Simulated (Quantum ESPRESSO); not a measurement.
# black phosphorene, layer by layer, part 3 of 7

Wanted: polarisability and band edges of black phosphorene, layer by layer.

Quantum ESPRESSO 7.5; plane-wave DFT, PBE, GBRV ultrasoft pseudopotentials.

So far. Step 2 (Relaxing cell and ions, 1 layer):  The last row is no step: it is a fresh SCF in the final cell with a new plane-wave basis, +0 meV from the row before. Step 3 (Ground state, 1 layer: no field): The run needed 11 iterations to bring the estimated error under 1e-09 Ry; the largest force on any atom, held or free, is 0.08 eV/Å.

## Step 6: Self-consistent run, 1 layer: field −0.1 V/Å

The field is reversed. With a mirror plane this checks symmetry and convergence alone; for a polar sheet it tests linearity.

File n1.f2.in:

```
&control
  prefix = 'n1.f2'
  outdir = './out'
  pseudo_dir = './pseudo'
  calculation = 'scf'
  tprnfor = .true.
  tefield = .true.
  dipfield = .true.
/
&system
  ibrav = 0
  nat = 4
  ntyp = 1
  ecutwfc = 40
  ecutrho = 200
  occupations = 'smearing'
  smearing = 'fd'
  degauss = 0.004
  edir = 3
  emaxpos = 0.97
  eopreg = 0.04
  eamp = -0.00194469
  nbnd = 14
/
&electrons
  conv_thr = 1e-09
  mixing_beta = 0.4
  electron_maxstep = 120
  mixing_mode = 'plain'
  startingpot = 'file'
/
ATOMIC_SPECIES
  P   30.9738  p_pbe_v1.5.uspp.F.UPF
CELL_PARAMETERS angstrom
  4.44240711200000 0.00000000000000 0.00000000000000
  0.00000000000000 3.29673915700000 0.00000000000000
  0.00000000000000 0.00000000000000 19.24000000000000
ATOMIC_POSITIONS crystal
  P   0.082694787200 0.000000000000 0.444886186200
  P   0.417447114900 0.500000000000 0.444885661300
  P   0.917305212800 0.000000000000 0.555113813800
  P   0.582552885100 0.500000000000 0.555114338700
K_POINTS automatic
  6 8 1 0 0 0
```

Launch:

```bash
$ cp -r out/n1.f0.save out/n1.f2.save
$ OMP_NUM_THREADS=1 mpirun -n 4 pw.x -nk 2 -in n1.f2.in > n1.f2.out
```

The program printed:

```text
[banner, memory and clock lines left out]
Program PWSCF v.7.5 starts
[citation notice left out]

[...]
bravais-lattice index     =            0
     lattice parameter (alat)  =       8.3949  a.u.
     unit-cell volume          =    1901.5363 (a.u.)^3
     number of atoms/cell      =            4
     number of atomic types    =            1
     number of electrons       =        20.00
     number of Kohn-Sham states=           14
     kinetic-energy cutoff     =      40.0000  Ry
     charge density cutoff     =     200.0000  Ry
     scf convergence threshold =      1.0E-09
     mixing beta               =       0.4000
     number of iterations used =            8  plain     mixing
     Exchange-correlation=  SLA  PW   PBX  PBC
                           (   1   4   3   4   0   0   0)

[...]
PseudoPot. # 1 for P  read from file:
     ./pseudo/p_pbe_v1.5.uspp.F.UPF
     Pseudo is Ultrasoft + core correction, Zval =  5.0
     Generated by new atomic code, or converted to UPF format
     Using radial grid of  903 points,  6 beta functions with:
                l(1) =   0
                l(2) =   0
                l(3) =   1
                l(4) =   1
                l(5) =   2
                l(6) =   2
     Q(r) pseudized with  8 coefficients,  rinner =    1.300   1.300   1.300
                                                       1.300   1.300

     atomic species   valence    mass     pseudopotential
     P                 5.00    30.97380     P ( 1.00)

     No symmetry found

[...]
number of k points=    26  Fermi-Dirac smearing, width (Ry)=  0.0040
[...]
Dense  grid:    90723 G-vectors     FFT dimensions: (  40,  30, 180)

     Smooth grid:    64923 G-vectors     FFT dimensions: (  36,  25, 150)

     The initial density is read from file :
     ./out/n1.f2.save/charge-density

     negative rho (up, down):  3.199E-04 0.000E+00

     Adding external electric field

     Computed dipole along edir(3) :
        Dipole                0.0001 Ry au,          0.0002 Debye
        Dipole field          0.0000 Ry au,

        E field amplitude [Ha a.u.]: -1.9447E-03
        Potential amp.       -0.1358 Ry
        Total length         34.9040 bohr

     Starting wfcs are   16 randomized atomic wfcs

     per-process dynamical memory:    41.2 Mb

     Self-consistent Calculation

     iteration #  1     ecut=    40.00 Ry     beta= 0.40
     Davidson diagonalization with overlap
     ethr =  1.00E-05,  avg # of iterations = 13.7

     negative rho (up, down):  3.195E-04 0.000E+00

     Adding external electric field

     Computed dipole along edir(3) :
        Dipole               -0.2012 Ry au,         -0.5115 Debye
        Dipole field         -0.0013 Ry au,

        E field amplitude [Ha a.u.]: -1.9447E-03
        Potential amp.       -0.0429 Ry
        Total length         34.9040 bohr

     total energy              =     -62.05986729 Ry
     estimated scf accuracy    <       0.00730930 Ry

     iteration #  2     ecut=    40.00 Ry     beta= 0.40
[...]
negative rho (up, down):  3.196E-04 0.000E+00

[...]
Dipole               -0.0680 Ry au,         -0.1728 Debye
[...]
E field amplitude [Ha a.u.]: -1.9447E-03
[...]
total energy              =     -62.05997254 Ry
     estimated scf accuracy    <       0.03715196 Ry

     iteration #  3     ecut=    40.00 Ry     beta= 0.40
[...]
negative rho (up, down):  3.199E-04 0.000E+00

[...]
Dipole               -0.0613 Ry au,         -0.1557 Debye
[...]
E field amplitude [Ha a.u.]: -1.9447E-03
[...]
total energy              =     -62.06350424 Ry
     estimated scf accuracy    <       0.00017203 Ry

     iteration #  4     ecut=    40.00 Ry     beta= 0.40
[...]
negative rho (up, down):  3.198E-04 0.000E+00

[...]
Dipole               -0.0696 Ry au,         -0.1769 Debye
[...]
E field amplitude [Ha a.u.]: -1.9447E-03
[...]
total energy              =     -62.06363507 Ry
     estimated scf accuracy    <       0.00013296 Ry

     iteration #  5     ecut=    40.00 Ry     beta= 0.40
[...]
negative rho (up, down):  3.198E-04 0.000E+00

[...]
Dipole               -0.0697 Ry au,         -0.1771 Debye
[...]
E field amplitude [Ha a.u.]: -1.9447E-03
[...]
total energy              =     -62.06365217 Ry
     estimated scf accuracy    <       0.00000128 Ry

     iteration #  6     ecut=    40.00 Ry     beta= 0.40
[...]
negative rho (up, down):  3.197E-04 0.000E+00

[...]
Dipole               -0.0699 Ry au,         -0.1776 Debye
[...]
E field amplitude [Ha a.u.]: -1.9447E-03
[...]
total energy              =     -62.06366702 Ry
     estimated scf accuracy    <       0.00000014 Ry

     iteration #  7     ecut=    40.00 Ry     beta= 0.40
[...]
negative rho (up, down):  3.197E-04 0.000E+00

[...]
Dipole               -0.0701 Ry au,         -0.1781 Debye
[...]
E field amplitude [Ha a.u.]: -1.9447E-03
[...]
total energy              =     -62.06366706 Ry
     estimated scf accuracy    <       0.00000002 Ry

     iteration #  8     ecut=    40.00 Ry     beta= 0.40
[...]
negative rho (up, down):  3.196E-04 0.000E+00

[...]
Dipole               -0.0700 Ry au,         -0.1779 Debye
[...]
E field amplitude [Ha a.u.]: -1.9447E-03
[...]
End of self-consistent calculation

          k = 0.0000 0.0000 0.0000 (  8157 PWs)   bands (ev):

   -16.8709 -14.2477 -10.7462  -7.4872  -6.3933  -6.2373  -5.1738  -3.5593
    -3.4747  -1.6970  -0.9485  -0.1450   1.0070   1.7408

          k = 0.0000 0.1684 0.0000 (  8141 PWs)   bands (ev):

   -16.6841 -14.0531 -10.8660  -7.3422  -6.4885  -6.2268  -6.0384  -4.2942
    -3.4723  -1.7549  -0.7692   0.8141   1.2670   2.2212

[...]
the Fermi energy is    -1.3103 ev

!    total energy              =     -62.06366707 Ry
     estimated scf accuracy    <          9.9E-10 Ry
     smearing contrib. (-TS)   =      -0.00000384 Ry
     internal energy E=F+TS    =     -62.06366323 Ry

     The total energy is F=E-TS. E is the sum of the following terms:
     one-electron contribution =    -346.78388807 Ry
     hartree contribution      =     176.80563995 Ry
     xc contribution           =     -23.62178758 Ry
     ewald contribution        =     131.53661236 Ry
     electric field correction =      -0.00023989 Ry

     convergence has been achieved in   8 iterations

     negative rho (up, down):  3.196E-04 0.000E+00

     Forces acting on atoms (cartesian axes, Ry/au):

     atom    1 type  1   force =     0.00014603    0.00000021   -0.00293999
     atom    2 type  1   force =    -0.00028485   -0.00000019   -0.00292343
     atom    3 type  1   force =    -0.00026912    0.00000007    0.00294079
     atom    4 type  1   force =     0.00040795   -0.00000009    0.00292264

     Total force =     0.005892     Total SCF correction =     0.000057

[...]
```

Wall time 20 s (4 MPI ranks of Arm Neoverse V1, shared host); peak memory 0.52 GiB; 79 s of CPU time.

Numbers from this step:

```
Fermi energy                         : -1.310 eV
dipole along the normal              : -0.03704 e·Å
valence top, on the run's zero       : -1.697 eV
conduction bottom, on the run's zero : -0.9485 eV
```

## Step 7: Electrostatic potential, 1 layer

File n1.f1.pot.in:

```
&inputpp
  prefix = 'n1.f1'
  outdir = './out'
  filplot = 'n1.f1.pot.dat'
  plot_num = 11
/
```

Launch:

```bash
$ OMP_NUM_THREADS=1 mpirun -n 4 pp.x -in n1.f1.pot.in > n1.f1.pot.out
```

Elapsed: 1 s, on 4 MPI ranks; peak memory 0.11 GiB; 3.4 s of CPU time.

Numbers from this step:

* slope of the potential above: 0.1000 eV/Å
* upper vacuum line continued to the top atoms, over the valence top: 4.800 eV
* slope of the potential below: 0.09998 eV/Å
* lower vacuum line continued to the bottom atoms, over the valence top: 5.046 eV

The slope in the vacuum is 0.100 eV/Å for an applied 0.10 V/Å, as it should be.

(Part 3 of 7 ends here.)

[Logs are printed without paths, hosts, clocks, repeated set-up lines and the standing remarks that a program may print on its own settings, such as how far it seeks lower states.]

[Hosts, paths, dates, database ids (printed as entryN), source tags and the programs' standing remarks are cut or masked in the printed files.]

[Maps of the electrostatic potential energy from the unnamed code leave out the sawtooth potential of an applied field or a dipole correction, so their vacuum need not be flat; planar profiles and work functions include it.]
